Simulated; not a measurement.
A plane-wave DFT run (scalar-relativistic PAW potentials unless the input names others): input and command.

```yaml
crystal:
  lattice:
    - [5.2715513892, 0.0, 0.0]
    - [-2.6357756946, 4.5652974204, 0.0]
    - [0.0, 0.0, 5.7599079253]
  atoms:
    - { symbol: Na, position: [0.0, 0.0, 0.5] }
    - { symbol: Na, position: [0.3333333333, 0.6666666667, 0.0] }
    - { symbol: Na, position: [0.6666666667, 0.3333333333, 0.0] }
    - { symbol: Se, position: [0.0, 0.0, 0.0] }
basis:
  ecutwfc: 420
kpoints:
  mp_grid: { grid: [12, 12, 8] }
hamiltonian:
  xc: pbe
scf:
  occupations: { method: gaussian, width: 0.1 }
  max_iter: 2
output:
  forces: true
  eigenvalues: true
  stress: true
```

```bash
dft run input.yaml --threads 1 --pin off --max-ram 2560MiB --backend cpu --events-out ev --progress --plain --runs-dir out
```

Abridged log:
```
Basis set: ecut = 420 eV, 2689 PW (Γ), exchange–correlation on 72×72×80 points (8 copies of the dense FFT grid, shifted against one another)
Bands: 26, of which v1, the nominal top of the filled ones, is band 22 counted from 1 (21 counted from 0)
Symmetry: 24 space group operations
k-points: 95 of 1152
SCF iter   1: F=—  HF=-9930.782713 eV  |F-HF|=—  |Δ(HF+E_count)|=         —  Δρ=1.04e-3  dr2=3.90e-3  ethr=1.77e-3  ⟨swp⟩=4.3  Hψ=21614  notcnv=0
SCF iter   2: F=—  HF=-9930.782456 eV  |F-HF|=—  |Δ(HF+E_count)|=   2.57e-4  Δρ=5.19e-4  dr2=1.24e-3  ethr=9.06e-6  ⟨swp⟩=3.3  Hψ=11577  notcnv=0
```

Task: What should be changed?

Result: The fault is too few SCF iterations (scf.max_iter: not typed → 2, the first being the value of the sound run). Setting it back cures it. The log, from which this was withheld above, says: «Error: did not converge after 2 iterations: dr2 = 1.24e-3 (threshold 1.00e-7), under the density mixer `msr1`, which `scf.mixing.algorithm: auto` chose by the deck's other keys (type `scf.mixing.algorithm: msr1` to keep it); raise `scf.max_iter`, which need not help a stalled SCF, or adjust the mixing (`scf.mixing`) or, under a smearing, its width (`scf.occupations.width` …» The run stopped without converging. A reference run on usual settings, whose relaxation ended at this geometry, converged, and the end of its own relaxation has pressure 0.00 GPa, largest force 0.000 eV/Å, no gap on the mesh.

The run took 11 s on 1 thread of Arm Neoverse V1, on a shared host, peak memory 0.48 GiB.